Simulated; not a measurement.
Ribbons are cut from the relaxed SiC monolayer (P-6m2, bond 1.79 Å, gap on the mesh 2.54 eV); N counts dimer lines (armchair) or zigzag chains, and the edge energy is per length, the mean of both edges over the sheet.

Level of theory: DFT PBE, scalar-relativistic, plane waves, PAW.

Cutoff 420 eV, Gaussian smearing of 0.05 eV, energies at zero smearing, symmetry of each start kept, collinear spin where a moment is listed.

```json
{"start": "zigzag, N = 4, edge spins started opposed", "atoms": "8", "k mesh": "1×1×17", "edge energy (eV/Å)": "0.767", "period (Å)": "3.127", "gap on the mesh (eV)": "0", "size of the moment (μB per cell)": "0.50"}
{"start": "zigzag, N = 4", "atoms": "8", "k mesh": "1×1×17", "edge energy (eV/Å)": "0.847", "period (Å)": "3.126", "gap on the mesh (eV)": "0", "size of the moment (μB per cell)": "-"}
{"start": "armchair, N = 5", "atoms": "10", "k mesh": "1×1×6", "edge energy (eV/Å)": "0.760", "period (Å)": "5.384", "gap on the mesh (eV)": "1.34", "size of the moment (μB per cell)": "-"}
```

A dash: not computed, or not clear enough to read.

Edges run without spin may have a lower magnetic state.

Cost: 4 timed runs behind this (PBE cell relaxation; inputs of 2 to 10 atoms) needed 1.4 to 44 s of wall time each, on 4 threads of AMD EPYC 9R45 (Zen 5) or Intel Xeon Platinum 8259CL (Skylake/Cascade Lake). The hosts were shared, and the program was a development build.
